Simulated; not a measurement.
**Zn2S and Cd2S in the anti-cadmium iodide type**

These are results of DFT PBE, scalar-relativistic, plane waves, PAW, not measurements. Settings: cutoff 420 eV, Γ-centred meshes spaced at most about 0.3 Å⁻¹, and about 0.25 Å⁻¹ or finer for metals (2π included), Gaussian smearing. No spin polarisation.

Formation energies are uncorrected and refer to the elements' standard structures at the same level.

Zn2S in the anti-cadmium iodide type (P-3m1 (No. 164); invented) has a = 3.526 Å, c = 4.833 Å, 17.35 Å³/atom, shortest distance 2.52 Å (Zn–S), formation energy -0.23 eV/atom, no gap on its mesh:

```cif
data_structure
_symmetry_space_group_name_H-M 'P 1'
_symmetry_Int_Tables_number 1
_cell_length_a 3.5262
_cell_length_b 3.5262
_cell_length_c 4.8331
_cell_angle_alpha 90.000
_cell_angle_beta 90.000
_cell_angle_gamma 120.000
_cell_volume 52.05
loop_
_atom_site_label
_atom_site_type_symbol
_atom_site_fract_x
_atom_site_fract_y
_atom_site_fract_z
_atom_site_occupancy
Zn1 Zn 0.33333 0.66667 0.30577 1
Zn2 Zn 0.66667 0.33333 0.69423 1
S1 S 0.00000 0.00000 0.00000 1
```

Q: Predict cell, gap and energy of Cd2S in the same type.

A: Cd2S (invented) has a = 3.801 Å, c = 5.412 Å, 22.57 Å³/atom, shortest distance 2.73 Å (Cd–S), formation energy -0.30 eV/atom, no gap on its mesh. The volume per atom changes by +30.1 % and the formation energy by -0.06 eV/atom (from unrounded values). The covalent radius goes from 1.22 Å (Zn) to 1.44 Å (Cd), a change of +0.22 Å, and the nearest contact of that site goes from 2.52 Å (Zn–S) to 2.73 Å (Cd–S); the electronegativity goes from 1.65 to 1.69. The lowest form of Zn2S computed here is another, C2 (invented), 181 meV/atom lower. The lowest form of Cd2S computed here is another, P-4m2 (invented), 12 meV/atom lower.

Space group P-3m1 (No. 164). a = 3.801 Å, b = 3.801 Å, c = 5.412 Å, α = 90.00°, β = 90.00°, γ = 120.00°
```csv
atom,site,symmetry,x,y,z
Cd,2d,3m.,0.6667,0.3333,0.6988
S,1a,-3m.,0.0000,0.0000,0.0000
```

The reference form of S is held partly by dispersion forces, which this level lacks. A cell with a lower form of its own composition isn't stable at this level. Some candidate types were left out of the draw beforehand, so a known form may be missing.

The larger cell of Cd2S follows from cadmium's more extended valence shell, with the metal–sulfur contact growing almost as much as the covalent radius. The more negative formation energy of Cd2S doesn't point to intrinsically stronger Cd–S bonding: the electronegativities barely differ, and the order reverses when the lowest computed form of each compound is compared. The advantage therefore belongs to this structure type, which is much less favourable for Zn2S, probably because zinc loses more by giving up compact, tetrahedral covalent bonding.

Both compounds are electron-rich relative to the familiar monosulfides. After sulfur's valence shell is filled, one electron per metal atom remains, mainly in metal s-derived states. Facing metal layers let these states overlap in an extended network rather than in isolated metal–metal pairs, which fits the absence of a gap. The negative formation energies show binding relative to the elements, but not resistance to disproportionation into the monosulfide and metal, the likely decomposition route for both.
